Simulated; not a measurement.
# SrTe in the WC-type structure

Method: r²SCAN, scalar-relativistic; no spin polarisation; PAW, 500 eV, Γ-centred 6×6×6 mesh, 0.05 eV Gaussian smearing. The datasets are the program's generated set soft_2.

```
CELL_PARAMETERS angstrom
4.58193 0.00000 0.00000
-2.29096 3.96807 0.00000
0.00000 0.00000 4.21303
ATOMIC_POSITIONS crystal
Sr 0.00000 0.00000 0.00000
Te 0.66667 0.33333 0.50000
```

This is a trial structure: the heavier alkaline earths' oxides and chalcogenides take the rock-salt structure.

The cell has space group P-6m2 (read at 0.01 Å). In it the stress is -0.05, -0.05, 0.10, 0.00, 0.00, 0.00 GPa, so the shape isn't fully relaxed, and the largest force component 0.000 eV/Å. Each change below starts from this cell, without further relaxation. Stress is in GPa, positive in compression, in the order xx, yy, zz, yz, xz, xy; energies are counted from the cell above.

**Question.** What happens when atom 2 (Te) is moved by 0.08 Å along y?

**Answer.** The energy changes by 7.7 meV per cell, and the force on it along the shift is -0.197 eV/Å (−F/u = 2.46 eV/Å²). Stress: -0.36, 0.34, 0.18, 0.00, 0.00, 0.00.
```
atom  Fx (eV/Å)      Fy     Fz
 Sr1      0.000   0.197  0.000
 Te2      0.000  -0.197  0.000
```
In a harmonic crystal the energy would rise by −½F·u = ½ × 2.46 × 0.08² eV = 7.9 meV, which matches.

**Question.** What stress follows from an engineering strain of -1 % in xz, atoms carried along?

**Answer.** -0.04, -0.05, 0.10, 0.00, 0.16, 0.00 GPa; the energy changes by 0.4 meV per cell.
The change of the stress over the strain gives a clamped-atom stiffness of about 15.5 GPa for this component.

**Question.** All atoms and the cell are disturbed at random:
```
CELL_PARAMETERS angstrom
4.49686 -0.03131 -0.02568
-2.27555 4.04608 0.01039
-0.02361 -0.00260 4.22434
ATOMIC_POSITIONS crystal
Sr 0.00183 0.99752 0.98471
Te 0.66484 0.33582 0.51529
```
Give the energy change, the stress and the forces.

**Answer.** 27.1 meV per cell; stress 0.85, -0.32, 0.08, -0.06, 0.03, 0.33 GPa. The gap on the mesh goes from 2.29 eV to 2.39 eV.
| atom | Fx (eV/Å) | Fy | Fz |
| --- | --- | --- | --- |
| Sr1 | -0.082 | -0.027 | 0.310 |
| Te2 | 0.082 | 0.027 | -0.310 |

Semilocal functionals underestimate band gaps, commonly by a third or more. These numbers lack spin–orbit coupling.

Run times: 4 timed runs behind this (r2SCAN single point; inputs of 2 atoms) took 11 to 29 s of wall time each, on 2 threads of Arm Neoverse V1. Launch command: `dft run input.yaml --threads 2 --pin off --max-ram 2662MiB --backend cpu --events-out ev --progress --plain --runs-dir out`. The hosts were shared, so the times are rough. The program was a development build.
